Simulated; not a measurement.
Level of theory: DFT PBE, scalar-relativistic, plane waves, PAW. All cells share a 420 eV cutoff and Γ-centred k meshes spaced at most about 0.3 Å⁻¹ (about 0.25 or finer for metals, 2π included). Cells run with spin keep no moment; the others have no spin polarisation.

All energies are static (0 K, no zero-point motion).

Two forms of OsSe3 were relaxed alike.

A.

```
Os Se
1.0
     4.93475    0.00000    0.00000
     0.00000    4.93475    0.00000
     0.00000    0.00000    4.93475
Os Se
1 3
Cartesian
  0.0000 0.0000 0.0000
  2.4674 0.0000 0.0000
  0.0000 2.4674 0.0000
  0.0000 0.0000 2.4674
```

B.

```
Os Se
1.0
    -2.64394    2.64394    2.64394
     2.64394   -2.64394    2.64394
     2.64394    2.64394   -2.64394
Os Se
1 3
Cartesian
  0.0000 0.0000 0.0000
  2.6439 0.0000 0.0000
  0.0000 2.6439 0.0000
  0.0000 0.0000 2.6439
```

Task: Which would you expect to be lower, and how large is the difference?

Result: B is lower, by 156 meV/atom. A has the ReO3 type, space group Pm-3m (No. 221), 30.0 Å³/atom and no gap on its mesh; B has space group Im-3m (No. 229), 18.5 Å³/atom and no gap. The denser one is the lower, and pressure would at first widen the difference. Even the lower one lies +0.60 eV/atom against the reference forms of the elements (uncorrected), so neither is stable at this level. In A, Os has 6 Se at 2.47 Å; Se is surrounded by 2 Os at 2.47 Å. In B, Os is surrounded by 6 Se at 2.64 Å; around Se lie 2 Os at 2.64 Å and 4 Se at 2.64 Å. Both come from invented guesses.

These runs have no spin–orbit coupling, which can matter for Os. Cells relaxed within their symmetry can be saddle points.
